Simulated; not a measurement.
## HfSiSe: reading a single point

```
Se Si Hf
1.0
     3.67976    0.00000    0.00000
     0.00000    3.67976    0.00000
     0.00000    0.00000    8.17725
Se Si Hf
2 2 2
Direct
  0.00000 0.50000 0.61800
  0.50000 0.00000 0.38200
  0.00000 0.00000 0.00000
  0.50000 0.50000 0.00000
  0.00000 0.50000 0.26700
  0.50000 0.00000 0.73300
```

The numbers come from plane-wave PAW DFT: PBE, no spin polarisation, 420 eV, 9×9×4 Γ-centred k points, fermi-dirac occupations (width 0.1 eV). Nothing was relaxed.

Forces: The largest is on Hf5 (and as large on other atoms): 1.17 eV/Å, components (0.00, 0.00, -1.17). It makes 110° with the line to a nearest neighbour, Se2 at 2.77 Å.
Charges: Bader charges in e: Hf +1.67, Si -0.61, Se -1.06. In the mean Hf gives up most and Se takes most.
Stress: The pressure is -2.0 GPa (compression positive), so with the atoms held at these fractions the cell would first shrink; the forces are large, so a full relaxation may end otherwise.
Formation energy: -0.96 eV an atom against the elements' usual phases (free molecules for gases, crystals otherwise, with no correction for O₂ or N₂), so it is bound against them; other compounds may still compete. Relaxing would lower it.
At the Fermi level: It is a metal, with about 0.32 states/eV a cell as the mean within 0.25 eV of the Fermi level, mostly Hf d (58 %) and Si p (23 %).

Origin: a known structure type with other elements, at an estimated volume, so it need not be a known compound.

The run behind this (6 atoms in its input) took 44 s of wall time on one thread (processor not recorded). The program was a development build.
